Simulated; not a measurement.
The elements of this relaxed trial crystal are hidden behind letters.

```
lattice vectors (Å)
  -2.0048    2.0048    6.0003
   2.0048   -2.0048    6.0003
   2.0048    2.0048   -6.0003
fractional positions
X 0.3532 0.3532 0.0000
X 0.6468 0.6468 0.0000
Z 0.0000 0.0000 0.0000
Q 0.1699 0.1699 0.0000
Q 0.8301 0.8301 0.0000
Q 0.5000 0.0000 0.5000
Q 0.0000 0.5000 0.5000
```

Theory: DFT PBE, scalar-relativistic, plane waves, PAW. The final run on the 7-atom cell used 420 eV, a Γ-centred 12×12×12 mesh, 0.10 eV smearing and no spin polarisation.

| Item | Value |
| --- | --- |
| Space group | I4/mmm (No. 139) |
| Conventional cell | a = 4.010 Å, c = 12.001 Å |
| Volume per atom | 13.78 Å³ |
| Density | 5.60 g/cm³ |
| Energy over the elements | −2.77 eV/atom |
| Gap on the 12×12×12 mesh of the 7-atom cell | 0 eV (a metal) |

Energies are uncorrected and count from the elements' standard states at the same level.

**Question.** X is an s-block element of period 4, Z is a d-block element of period 6 and Q is a p-block element of period 2. Which elements are they?

**Answer.** X = Ca, Z = Ta, Q = O, so the formula is Ca2TaO4. Density times volume gives a mean mass of 5.60 × 13.78/1.6605 = 46.5 u per atom, and this set has 46.4 u. Ca has 1 O at 2.20 Å, 4 O at 2.67 Å, 4 O at 2.85 Å and 4 Ta at 3.34 Å; Ta has 6 O at 2.00–2.04 Å and 8 Ca at 3.34 Å; around O on a site of symmetry 4mm lie 1 Ta at 2.04 Å and 1 Ca at 2.20 Å; 1 more site not described. Other sets within the hints have nearly the same mass, so mass alone doesn't settle it; this one was computed.

These runs have no spin–orbit coupling, which can matter for Ta. An odd number of electrons in the primitive cell allows no gap without spin; a larger cell or a magnetic state could open one. Symmetry constrained the relaxation, so the result can be a saddle point. Another cell of the same search, in Pbam, lies 49 meV/atom lower, so this cell isn't the stable form at this level.

Wall times, where recorded: PBE single point (2 runs, 7 atoms), 22 to 25 s each; PBE cell relaxation (3 runs, 7 to 14 atoms), 20 s to 12 min each. They ran on one thread of Intel Xeon at 2.7 GHz. Launch command: `dft run input.yaml --threads 1 --pin off --max-ram 2560MiB --backend cpu --events-out ev --progress --plain --runs-dir out`. The times give a sense of scale, and aren't a controlled comparison. The hosts were shared, and the program was a development build.
